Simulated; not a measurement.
A free-standing chair-type functionalised monolayer of SiGeHH was relaxed with 5 functionals, cell and atoms free, the symmetry of the start kept (meshes: PBE 12×12×1, r2SCAN 6×6×1, PBEsol 6×6×1, LDA 6×6×1, HSE06 6×6×1). No spin polarisation and no zero-point or thermal motion; the cell was built from a prototype and may be hypothetical.

The HSE06 result:
```cif
data_structure
_symmetry_space_group_name_H-M 'P 1'
_symmetry_Int_Tables_number 1
_cell_length_a 3.9438
_cell_length_b 3.9438
_cell_length_c 31.1052
_cell_angle_alpha 90.000
_cell_angle_beta 90.000
_cell_angle_gamma 120.000
_cell_volume 418.98
loop_
_atom_site_label
_atom_site_type_symbol
_atom_site_fract_x
_atom_site_fract_y
_atom_site_fract_z
_atom_site_occupancy
Si1 Si 0.33333 0.66667 0.33271 1
Ge1 Ge 0.66667 0.33333 0.30941 1
H1 H 0.33333 0.66667 0.38066 1
H2 H 0.66667 0.33333 0.25997 1
```
Two periodic directions, a and b.

In-plane lattice: a = 3.944 Å, b = 3.944 Å, γ = 120.0°; thickness between the outer nuclei 3.75 Å. Around Si lie 1 H at 1.49 Å and 3 Ge at 2.39 Å; around Ge lie 1 H at 1.54 Å and 3 Si at 2.39 Å; around H lie 1 Si at 1.49 Å; around H lie 1 Ge at 1.54 Å.

Q: What lattice does PBE give?

A: a = 3.974 Å; the area differs by +1.5 % from HSE06's. Around Si lie 1 H at 1.50 Å and 3 Ge at 2.41 Å; around Ge lie 1 H at 1.55 Å and 3 Si at 2.41 Å; around H lie 1 Si at 1.50 Å (further sites aren't listed).

Q: What lattice does PBEsol give?

A: a = 3.932 Å; the area differs by -0.6 % from HSE06's. Si has 1 H at 1.50 Å and 3 Ge at 2.38 Å; Ge has 1 H at 1.55 Å and 3 Si at 2.38 Å; H has 1 Si at 1.50 Å (further sites aren't listed).

Q: Held at the r2SCAN cell, what mean stress do LDA and PBE find, and does its sign point to their own minimum?

A: Yes. LDA -0.84 N/m, and its relaxed area is -1.9 % from r2SCAN's; PBE +0.79 N/m, and its relaxed area is +2.0 % from r2SCAN's. Compression counts positive, so a positive stress asks for a larger cell.

Wall time of the runs with 4 atoms in the input: LDA single point, 4.6 s; LDA relaxation, 5.1 s; PBEsol relaxation, 6.6 s; PBE band structure, 6.6 s; r2SCAN relaxation, 20 s; PBE relaxation, 23 s; HSE06 relaxation, 4.3 min. They ran on 4 threads of Arm Neoverse V1. Launch command: `dft run input.yaml --threads 4 --pin off --max-ram 5529MiB --backend cpu --events-out ev --progress --plain --runs-dir out`. This isn't a like-for-like benchmark. The hosts were shared with other jobs. The program was a development build.
